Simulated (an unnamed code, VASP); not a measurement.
BeSe: VASP beside the unnamed code

```
Be Se
1.0
     3.65157    0.00000    0.00000
    -1.82579    3.16236    0.00000
     0.00000    0.00000   17.50146
Be Se
1 1
Direct
  0.33333 0.66667 0.25716
  0.66667 0.33333 0.25712
```

Alike in both runs: task single point; functional PBE; dispersion D3(BJ); k mesh 9 × 9 × 1; occupations gaussian, width 0.05 eV; no spin polarisation.

|  | VASP | unnamed code |
| --- | --- | --- |
| version | VASP 6.6.1 | unnamed code |
| potentials or method | VASP PAW PBE potentials, release 64 (Be, Se) | scalar-relativistic, plane waves, PAW |
| plane-wave cutoff (eV) | 520 | 420 |
| valence electrons in the cell | 8 | 18 |

|  | VASP | unnamed code | unnamed code less VASP |
| --- | --- | --- | --- |
| gap on the k mesh at the Fermi level (eV) | 4.00 | 4.00 | -0.002 |
| least direct gap on the mesh (eV) | 4.00 | 4.00 | -0.003 |

The functional is the same, so the differences come from potentials, cutoffs and numerics. The two sets of potentials don't hold the same shells in valence.
